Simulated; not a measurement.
Runs of the program on NbW. It takes space group Fm-3m (No. 225, cubic). Conventional cell: a = 5.347 Å, b = 5.347 Å, c = 5.347 Å, α = 90.00°, β = 90.00°, γ = 90.00°. Around Nb (site symmetry m-3m) lie 6 W at 2.67 Å. W (site symmetry m-3m) has 6 Nb at 2.67 Å as nearest neighbours. The cell was built by a generator and needn't be a form met in nature.

```tsv
task	level	cell	cutoff (eV)	points for each segment of the path	gap on the mesh (eV)	pressure (GPa)
band structure	HSEsol	as given	420	4	none	-7.8
single point	r2SCANh	as given	500	-	none	(a)
single point	r2SCAN0	as given	500	-	none	-5.0
relaxation of cell and atoms	HSEsol	relaxed	420	-	none	0.0
```

Alike in all rows: potentials or basis built-in PAW; no spin polarisation; k mesh 5 × 5 × 5; smearing fermi-dirac 0.05 eV; the mesh is coarse, so values aren't converged.

Q: Fill in the values left out.

A: (a) -3.2.

Caveats: all runs use coarse meshes; the PAW data sets come from PBE, with cores solved anew for the run's functional, which leaves a small shift of forces and pressure; the thresholds are loose for stress (some runs); spin-orbit coupling is left out, which moves the levels of the heavy elements (some runs); the plane-wave basis is chosen anew once the cell has moved, so the energies of steps on either side of that aren't comparable (some runs).

A k mesh can miss the band edges, and the runs leave out spin-orbit coupling on Nb, W.

A gap of «none» marks a metal or a gap under the smearing width.

Wall times with 2 atoms in the input: r2SCANh single point, 24 s; r2SCAN0 single point, 35 s; HSEsol cell relaxation, 1.8 min; HSEsol band structure, 3.6 min. They ran on 2 threads of Intel Xeon Platinum 8259CL (Skylake/Cascade Lake). Each time covers all that its run computed. The hosts were shared, so the times are rough. The program was a development build.
